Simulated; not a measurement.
Level of theory: DFT PBE, scalar-relativistic, plane waves, PAW. All cells share a 420 eV cutoff and Γ-centred k meshes spaced about 0.3 Å⁻¹ or finer (0.25 for metals, 2π included). Collinear spin in cells that started with moments and kept them past the coarse steps, no spin elsewhere.

All energies are static (0 K, no zero-point motion). All come from trial cells, and lower structures may exist.

Question: These unrelaxed guesses for Sc3Ti4O are each relaxed within their symmetry. Order them by the energy at which they end, lowest first.
A.

```cif
data_structure
_symmetry_space_group_name_H-M 'I4/mmm'
_symmetry_Int_Tables_number 139
_cell_length_a 3.2000
_cell_length_b 3.2000
_cell_length_c 22.7000
_cell_angle_alpha 90.000
_cell_angle_beta 90.000
_cell_angle_gamma 90.000
_cell_volume 232.45
loop_
_atom_site_label
_atom_site_type_symbol
_atom_site_symmetry_multiplicity
_atom_site_Wyckoff_symbol
_atom_site_fract_x
_atom_site_fract_y
_atom_site_fract_z
_atom_site_occupancy
Sc1 Sc 4 e 0.00000 0.00000 0.40750 1
Sc2 Sc 2 a 0.00000 0.00000 0.00000 1
Ti1 Ti 4 e 0.00000 0.00000 0.15400 1
Ti2 Ti 4 e 0.50000 0.50000 0.21800 1
O1 O 2 b 0.50000 0.50000 0.00000 1
```

B.

```cif
data_structure
_symmetry_space_group_name_H-M 'P-3m1'
_symmetry_Int_Tables_number 164
_cell_length_a 2.9000
_cell_length_b 2.9000
_cell_length_c 15.9300
_cell_angle_alpha 90.000
_cell_angle_beta 90.000
_cell_angle_gamma 120.000
_cell_volume 116.02
loop_
_atom_site_label
_atom_site_type_symbol
_atom_site_symmetry_multiplicity
_atom_site_Wyckoff_symbol
_atom_site_fract_x
_atom_site_fract_y
_atom_site_fract_z
_atom_site_occupancy
Sc1 Sc 2 d 0.66667 0.33333 0.64286 1
Sc2 Sc 1 b 0.00000 0.00000 0.50000 1
Ti1 Ti 2 d 0.66667 0.33333 0.92857 1
Ti2 Ti 2 d 0.33333 0.66667 0.78571 1
O1 O 1 a 0.00000 0.00000 0.00000 1
```

Answer: A (ends in I4/mmm, 0 meV/atom), B (ends in P-3m1, 83 meV/atom).

Cells relaxed within their symmetry can be saddle points. Some structure types and database cells were kept out of the candidates from the start, so a known form may be missing.

Run times: 4 of the runs behind this (PBE cell relaxation; inputs of 8 atoms) took 61 s to 10 min of wall time each, on 1 to 4 threads of Intel Xeon Platinum 8488C (Sapphire Rapids). Launch command of the longest: `dft run input.yaml --threads 4 --pin off --max-ram 10240MiB --backend cpu --events-out ev --progress --plain --runs-dir out`. The hosts were shared with other jobs. The program was a development build.
